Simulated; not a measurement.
An input:

```yaml
crystal:
  lattice:
    - [3.593976368, 0.0, 0.0]
    - [-1.796988184, 3.1124748353, 0.0]
    - [0.0, 0.0, 11.7478256128]
  atoms:
    - { symbol: Yb, position: [1.0, 1.0, 1.0] }
    - { symbol: Yb, position: [1.0, 1.0, 0.5] }
    - { symbol: Yb, position: [0.3333333333, 0.6666666667, 0.25] }
    - { symbol: Yb, position: [0.6666666667, 0.3333333333, 0.75] }
hamiltonian:
  xc: pbe
  pseudopotentials:
    kind: paw
    paw:
      Yb: "pseudopotentials/Yb.paw"
basis:
  ecutwfc: 420
  fft_grid_basis: typed
kpoints:
  mp_grid: { grid: [13, 13, 4], shift: [0, 0, 0] }
magnetization:
  spin_polarized: false
scf:
  occupations: { method: fermi_dirac, width: 0.1 }
output:
  stress: true
```

and its output:

```
Engine: dft, x86_64-unknown-linux-gnu
Pseudopotentials: kind: paw
Pseudopotential: Yb, paw, valence charge 24, recommended cutoff 420 eV (normal) 
Functional definition: PBE
  parameter kappa = 0.804
  parameter beta = 0.06672455060314922
  exchange = pbe_x(kappa = kappa, mu = beta*pi^2/3)
  correlation = pbe_c(beta = beta)
Crystal: 4 atoms, lattice volume = 131.413 Å³
Basis set: ecut = 420 eV, 2535 PW (Γ)
Bands: 58, of which v1, the nominal top of the filled ones, is band 48 counted from 1 (47 counted from 0)
Symmetry: 24 space group operations
Space group: P63/mmc (ITA 194), of the structure as read, at distance tolerance 5.1e-5 Å
k-points: 63 of 676
Non-local potential: Yb, projectors of the file, l = 0: 3, l = 1: 2, l = 2: 2, l = 3: 3
PAW form: soft (Blöchl's): semilocal exchange-correlation on the pseudo side does not see the compensation charge
PAW one-centre angular grid: Yb, 590 points (default); XC on 64 Gauss nodes
Initial density: superposition of atomic densities (neutral atoms: chi_scale 0, normalization atom), corrected by the library's trained network
Initial wavefunctions: pseudopotential atomic-orbital guess
Functional: x = pbe(κ = 0.804, μ = 0.2195149727645171), c = pbe(β = 0.06672455060314922)
SCF iter   1: F=—  HF=-55180.198320 eV  |F-HF|=—  |Δ(HF+E_count)|=         —  Δρ=2.07e-3  dr2=3.83e-3  ethr=1.77e-3  ⟨swp⟩=6.7  Hψ=13936  notcnv=0
SCF iter   2: F=—  HF=-55180.177926 eV  |F-HF|=—  |Δ(HF+E_count)|=   2.04e-2  Δρ=8.99e-4  dr2=7.63e-4  ethr=3.99e-6  ⟨swp⟩=3.1  Hψ=8924  notcnv=0
SCF iter   3: F=—  HF=-55180.174743 eV  |F-HF|=—  |Δ(HF+E_count)|=   3.18e-3  Δρ=5.98e-4  dr2=4.65e-4  ethr=7.95e-7  ⟨swp⟩=2.0  Hψ=5713  notcnv=0
SCF iter   4: F=—  HF=-55180.174440 eV  |F-HF|=—  |Δ(HF+E_count)|=   3.03e-4  Δρ=1.70e-4  dr2=5.00e-5  ethr=4.85e-7  ⟨swp⟩=2.7  Hψ=6725  notcnv=0
SCF iter   5: F=—  HF=-55180.174449 eV  |F-HF|=—  |Δ(HF+E_count)|=   9.80e-6  Δρ=5.12e-5  dr2=5.36e-6  ethr=5.21e-8  ⟨swp⟩=2.3  Hψ=6661  notcnv=0
SCF iter   6: F=—  HF=-55180.174446 eV  |F-HF|=—  |Δ(HF+E_count)|=   3.16e-6  Δρ=1.79e-5  dr2=5.92e-7  ethr=5.59e-9  ⟨swp⟩=2.2  Hψ=6742  notcnv=0
SCF iter   7: F=—  HF=-55180.174447 eV  |F-HF|=—  |Δ(HF+E_count)|=   2.55e-7  Δρ=1.30e-5  dr2=2.12e-7  ethr=6.17e-10  ⟨swp⟩=2.0  Hψ=6660  notcnv=0
SCF iter   8: F=—  HF=-55180.174446 eV  |F-HF|=—  |Δ(HF+E_count)|=   7.50e-8  Δρ=6.16e-6  dr2=5.43e-8  ethr=1.04e-10  ⟨swp⟩=5.8  Hψ=17789  notcnv=0
SCF iter   9: F=-55180.174446 eV  HF=-55180.174446 eV  |F-HF|=2.44e-8  |Δ(HF+E_count)|=   2.85e-8  Δρ=1.59e-6  dr2=3.75e-9  ethr=5.66e-11  ⟨swp⟩=5.5  Hψ=16243  notcnv=0
SCF 1 converged in 9 iterations: F = -55180.174446 eV  dr2 = 3.75e-9
SCF converged after 9 iterations
Free energy (F): -55180.174446 eV
Harris-Foulkes:  -55180.174446 eV  (|F-HF|=2.44e-8)
Internal energy: -55179.828963 eV  (E = F + TS)
E sigma→0 (E₀):  -55180.001705 eV
Entropy (-TS):   -0.345484 eV (-86.371 meV/atom)
Fermi energy:    11.813327 eV
--- Per-component energies (eV) ---
  E_band       = 100.539834
  E_kinetic    = 1425.071453
  E_local      = -24363.625771  (includes V_loc(G=0)·N_el)
  E_nonlocal   = 2186.730315
  E_hartree    = 10595.054888
  E_xc         = -655.861423
  E_vxc        = -816.843928  (∫ρ·V_xc dr)
  E_paw        = -29407.971124  (= ΣΔE_a)
  E_vpaw       = 479.089169  (= ΣTr[D̂ρ^β])
  E_aug_tail   = 0.000012  (compensation charges beyond the density's cutoff)
  E_ewald      = -14959.227312
  E_smearing   = -0.345484  (= −TS)
  E_closure    = -0.000000  (closes the sum)
  Σ components = -55180.174446   (vs F -55180.174446, Δ=0.00e0)
--- Stress (GPa, compression-positive) ---
        1.743984       0.000000       0.000000
        0.000000       1.743984       0.000000
        0.000000       0.000000       1.756560
  P = ⅓ Tr σ = 1.7482 GPa (17.482 kbar)
```

Run time: the PBE equation of state behind this (4 atoms in its input) needed 47 s of wall time on one thread (processor not recorded). The program was a development build.
